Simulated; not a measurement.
# AgAu (P4/mmm): further runs

One crystal, AgAu, is run at these levels: r2SCAN; tasks: relaxation of cell and atoms.

Everything below comes from runs of the program. Logs are shortened: lines on timing, memory, paths and dates and some standing lists are left out, and cuts for length are marked.

## 1. The crystal as given

It takes space group P4/mmm (No. 123, tetragonal). The conventional cell has a = 2.918 Å, b = 2.918 Å, c = 4.190 Å, α = 90.00°, β = 90.00°, γ = 90.00°. Around Ag (site symmetry 4/mmm) lie 4 Ag at 2.92 Å and 8 Au at 2.94 Å. Au (site symmetry 4/mmm) is surrounded by 4 Au at 2.92 Å and 8 Ag at 2.94 Å.

The cell was built by a generator and needn't be a form met in nature.

## 2. Relaxation of cell and atoms, r2SCAN, target pressure 5 GPa, at which the enthalpy is minimised

Contents of input.yaml:

```yaml
crystal:
  lattice:
    - [2.918, 0.0, 0.0]
    - [0.0, 2.918, 0.0]
    - [0.0, 0.0, 4.18952]
  atoms:
    - { symbol: Ag, position: [0.0, 0.0, 0.0] }
    - { symbol: Au, position: [0.5, 0.5, 0.5] }
hamiltonian:
  xc: r2scan
  pseudopotentials: { kind: paw }
kpoints:
  mp_grid: { grid: [9, 9, 6] }
scf:
  occupations: { method: fermi_dirac, width: 0.05 }
output:
  forces: true
  stress: true
  eigenvalues: true
  write_density: true
  write_potential: true
  elf: true
  volumetric_format: npy
relax:
  f_tol: 0.01
  max_steps: 40
  cell: { stress_tol: 0.05, p_target: 5.0 }
```

Potentials or basis: built-in PAW.

Command:

```sh
dft run input.yaml --threads 2 --pin off --max-ram 5632MiB --backend cpu --events-out ev --progress --plain --runs-dir out
```

What it wrote:

```text
Warning: RAYON_NUM_THREADS=2 ignored (pool sized by the plan → 2); use --threads N
Engine: dft, x86_64-unknown-linux-gnu
Pseudopotentials: kind: paw
Pseudopotential: Ag, paw, valence charge 19, recommended cutoff 500 eV (meta_gga), Ag.paw
Pseudopotential: Au, paw, valence charge 19, recommended cutoff 500 eV (meta_gga), Au.paw
Functional definition: r2SCAN
  parameter k0 = 0.174
  parameter k1 = 0.065
  parameter a1 = 4.9479
  exchange = r2scan_x(k0 = k0, k1 = k1, a1 = a1)
  correlation = r2scan_c
Crystal: 2 atoms, lattice volume = 35.673 Å³
Basis set: ecut = 500 eV, 919 PW (Γ), exchange–correlation on 96×96×128 points (64 copies of the dense FFT grid, shifted against one another)
Bands: 23, of which v1, the nominal top of the filled ones, is band 19 counted from 1 (18 counted from 0)
Symmetry: 16 space group operations
Space group: P4/mmm (ITA 123), of the structure as read, at distance tolerance 3.3e-5 Å
k-points: 60 of 486
Non-local potential: Ag, projectors of the file, l = 0: 3, l = 1: 2, l = 2: 2, l = 3: 1
Non-local potential: Au, projectors of the file, l = 0: 3, l = 1: 2, l = 2: 2, l = 3: 1
PAW form: soft (Blöchl's): semilocal exchange-correlation on the pseudo side does not see the compensation charge
PAW frozen core: Ag, regenerated for the run's functional (the file was generated under x = pbe(κ = 0.804, μ = 0.2195149727645171), c = pbe(β = 0.06672455060314922))
PAW frozen core: Au, regenerated for the run's functional (the file was generated under x = pbe(κ = 0.804, μ = 0.2195149727645171), c = pbe(β = 0.06672455060314922))
PAW one-centre angular grid: Ag, 590 points (default); XC on 160 Gauss nodes
PAW one-centre angular grid: Au, 590 points (default); XC on 160 Gauss nodes
Initial density: superposition of atomic densities (neutral atoms: chi_scale 0, normalization atom), corrected by the library's trained network
Initial wavefunctions: pseudopotential atomic-orbital guess
Functional: x = r2scan, c = r2scan; τ floored in thin density (d = 2e-4 eV/Å³)
SCF iter   1: F=—  HF=-20767.629194 eV  |F-HF|=—  |Δ(HF+E_count)|=         —  Δρ=1.37e-2  dr2=7.22e-2  dr2_τ=5.71e-3  ethr=1.77e-3  ⟨swp⟩=5.2  Hψ=5281  notcnv=0
preconditioner: auto → none  [insulator: Δε(μ)=0.200 eV  Ē_g=11.400 eV  σ=0.050 eV  W_gap=0.69  n_scr=14 (ndim 8)  ℏωp=29.2 eV  f_vac=0.000  D(μ)=0.56/eV (n_scr^D=2)  ε∞_Penn≈7.5]
SCF iter   2: F=—  HF=-20767.619646 eV  |F-HF|=—  |Δ(HF+E_count)|=   9.55e-3  Δρ=6.97e-3  dr2=1.41e-2  dr2_τ=5.07e-3  ethr=1.90e-4  ⟨swp⟩=2.1  Hψ=2736  notcnv=0  defer=4
[... 76 lines left out ...]
SCF iter   3: F=—  HF=-20767.609487 eV  |F-HF|=—  |Δ(HF+E_count)|=   5.60e-7  Δρ=2.21e-5  dr2=1.74e-7  dr2_τ=1.45e-8  ethr=6.75e-10  ⟨swp⟩=2.0  Hψ=2047  notcnv=0
SCF iter   4: F=—  HF=-20767.609487 eV  |F-HF|=—  |Δ(HF+E_count)|=   3.48e-8  Δρ=4.24e-6  dr2=1.70e-9  dr2_τ=1.76e-9  ethr=4.59e-10  ⟨swp⟩=2.0  Hψ=1876  notcnv=0
SCF iter   5: F=—  HF=-20767.609487 eV  |F-HF|=—  |Δ(HF+E_count)|=   4.22e-9  Δρ=1.39e-6  dr2=2.72e-10  dr2_τ=1.44e-10  ethr=4.48e-12  ⟨swp⟩=2.1  Hψ=2365  notcnv=0
SCF iter   6: F=—  HF=-20767.609487 eV  |F-HF|=—  |Δ(HF+E_count)|=  1.56e-10  Δρ=2.86e-7  dr2=2.03e-11  dr2_τ=9.42e-12  ethr=1.00e-12  ⟨swp⟩=4.0  Hψ=7064  notcnv=0
SCF iter   7: F=-20767.609487 eV  HF=-20767.609487 eV  |F-HF|=1.09e-11  |Δ(HF+E_count)|=  3.27e-11  Δρ=4.09e-8  dr2=4.43e-13  dr2_τ=4.55e-14  ethr=1.00e-12  ⟨swp⟩=5.0  Hψ=5691  notcnv=0
SCF 7 converged in 7 iterations: F = -20767.609487 eV  dr2 = 4.43e-13
relax step   7: F+E_penalty+E_count = -20767.60948688 eV  Δ(F+E_penalty+E_count) = +9.756e-4 eV  max|allowed force component| = 9.861e-32 eV/Å  Δτ_max = 0.0000 Å  P = +4.965 GPa  Ω = 33.549 Å³  stress off target by 4.77e-2 GPa  SCF on the basis re-selected at this cell (its energy is not comparable with the rows above)  (7 SCF iters)
basis re-selected at this cell: Δ(F+E_penalty+E_count) = +9.756e-4 eV, ΔP = -0.028 GPa vs the last step (what re-selecting the basis moved, of the pressure what is left beyond the Pulay correction that the steps carried, after the strain that the cell walked since its last selection, with what the two solves' SCF thresholds leave and, on support functions, any second-order correction that the steps lacked; it is no measure of the basis error at this ecutwfc). This SCF's stress stands 4.77e-2 GPa from its target on what of the cell is left free (relax.cell.stress_tol is 5.00e-2 GPa) and its largest allowed force component is 9.86e-32 eV/Å (relax.f_tol is 1.00e-2 eV/Å): within both
SCF converged after 7 iterations
Free energy (F): -20767.609487 eV
Harris-Foulkes:  -20767.609487 eV  (|F-HF|=1.09e-11)
Internal energy: -20767.605500 eV  (E = F + TS)
E sigma→0 (E₀):  -20767.607493 eV
Entropy (-TS):   -0.003987 eV (-1.993 meV/atom)
Fermi energy:    19.375405 eV
--- Per-component energies (eV) ---
  E_band       = -467.196704
  E_kinetic    = 1134.689421
  E_local      = -3859.602318  (includes V_loc(G=0)·N_el)
  E_nonlocal   = 156.868611
  E_hartree    = 1717.159564
  E_xc         = -397.270898
  E_vxc        = -570.678429  (∫ρ·V_xc dr)
  E_paw        = -13653.627854  (= ΣΔE_a)
  E_vpaw       = -802.683984  (= ΣTr[D̂ρ^β])
  E_aug_tail   = 0.000814  (compensation charges beyond the density's cutoff)
  E_vtau       = 39.890078  (kinetic-family band-sum trace: ∫τ·v_τ [+ j·A + Jᵃ·Aᵃ] dr)
  E_ewald      = -5865.137206
  E_core_change = -0.685634  (= ΣΔE_core)
  E_smearing   = -0.003987  (= −TS)
  E_closure    = 0.000000  (closes the sum)
  Σ components = -20767.609487   (vs F -20767.609487, Δ=0.00e0)
--- Forces (eV/Å), atoms counted from 1 ---
  atom   1  Ag    -0.00000000     0.00000000     0.00000000
  atom   2  Au     0.00000000     0.00000000     0.00000000
  max |Σ_I F_I| component: 1.97e-31 eV/Å
--- Stress (GPa, compression-positive) ---
        4.952261       0.000000       0.000000
        0.000000       4.952261       0.000000
        0.000000       0.000000       4.990163
  P = ⅓ Tr σ = 4.9649 GPa (49.649 kbar)
--- Band table (eV; the first three rows and the last of 60) ---
  k-point 0: bands = ["-88.4271", "-75.3133", "-39.3056", "-39.2199", "-39.2199", "-37.9166", "-37.8950", "-37.8950", "10.0381", "12.1895", "12.3225", "14.0522", "14.2667", "14.2667", "15.3796", "15.4639", "16.7219", "16.8735", "16.8735", "20.4664", "25.7235", "30.5408", "30.5408"]
  k-point 1: bands = ["-88.4271", "-75.3133", "-39.3041", "-39.2196", "-39.2196", "-37.9187", "-37.8952", "-37.8952", "10.3234", "12.3234", "12.4226", "13.9210", "14.3915", "14.3915", "15.2391", "15.5011", "16.6461", "16.6461", "16.6774", "18.8474", "27.8312", "31.1170", "31.1170"]
  k-point 2: bands = ["-88.4271", "-75.3133", "-39.3012", "-39.2191", "-39.2191", "-37.9228", "-37.8958", "-37.8958", "11.0601", "12.6612", "12.7021", "13.5801", "14.7416", "14.7416", "14.9363", "15.5850", "16.1019", "16.1019", "16.4995", "16.5787", "31.6381", "32.6777", "32.6777"]
  k-point 59: bands = ["-88.4166", "-75.2990", "-39.3478", "-39.3474", "-39.2750", "-37.9885", "-37.9883", "-37.9062", "13.0474", "13.1839", "13.7685", "13.8396", "13.8406", "13.8915", "15.2457", "15.7170", "16.2496", "17.4068", "23.1172", "24.6951", "25.5071", "26.4248", "26.5968"]
--- Relaxed structure (6 steps of the walk, 5 accepted, 1 SCFs on fresh bases) ---
  F+E_penalty+E_count = -20767.60948688 eV   max|allowed force component| = 9.861e-32 eV/Å   (the final SCF, on the basis selected at the relaxed cell)
  cell:  # Å, volume = 33.5487 Å³
    - [2.8482367843481233, -3.547745782722517e-34, 0.0]
    - [-3.6277701236861835e-34, 2.8482367843481233, 0.0]
    - [0.0, 0.0, 4.135451581714026]
  atoms:
    - { symbol: Ag, position: [2.3203726733160984e-35, 6.445479648100273e-38, 0.0] }
    - { symbol: Au, position: [0.5, 0.5, 0.49999999999999994] }
```

Run time: 16 s. Hardware: 2 threads of Intel Xeon Platinum 8488C (Sapphire Rapids), shared host; peak memory 0.52 GiB.

What came out:

```yaml
Free_energy: -20767.6095 eV
Relaxed_volume: 16.77 Å³/atom
Relaxed_cell: a = 2.848 Å, b = 2.848 Å, c = 4.135 Å, α = 90.00°, β = 90.00°, γ = 90.00°
Space_group_after_relaxing_to_0.05_Å: P4/mmm (No. 123)
Energy_change_on_relaxing_the_enthalpy_is_what_falls: +3.6 meV/atom
Ionic_steps: 6
Pressure_after_relaxing: 5.0 GPa
Band_gap_on_the_k_mesh: none (metal or under the smearing width)
```

The path:
```tsv
step	energy change (eV)	largest force (eV/Å)	volume (Å³)
1	0.0000	0.0000	35.67
2	-0.0027	0.0000	33.91
3	0.0082	0.0000	33.49
4	0.0064	0.0000	33.54
5	0.0063	0.0000	33.55
6	0.0073	0.0000	33.55
```

Final structure:
```
Ag Au
1.0
     2.84824    0.00000    0.00000
     0.00000    2.84824    0.00000
     0.00000    0.00000    4.13545
Ag Au
1 1
Direct
  0.00000 0.00000 0.00000
  0.50000 0.50000 0.50000
```

Caveat: the plane-wave basis is chosen anew once the cell has moved, so the energies of steps on either side of that aren't comparable; the PAW data sets come from PBE, with cores solved anew for the run's functional, which leaves a small shift of forces and pressure. The run has no spin-orbit coupling, so splittings on Au are missing.

[end of part 1 of 2]
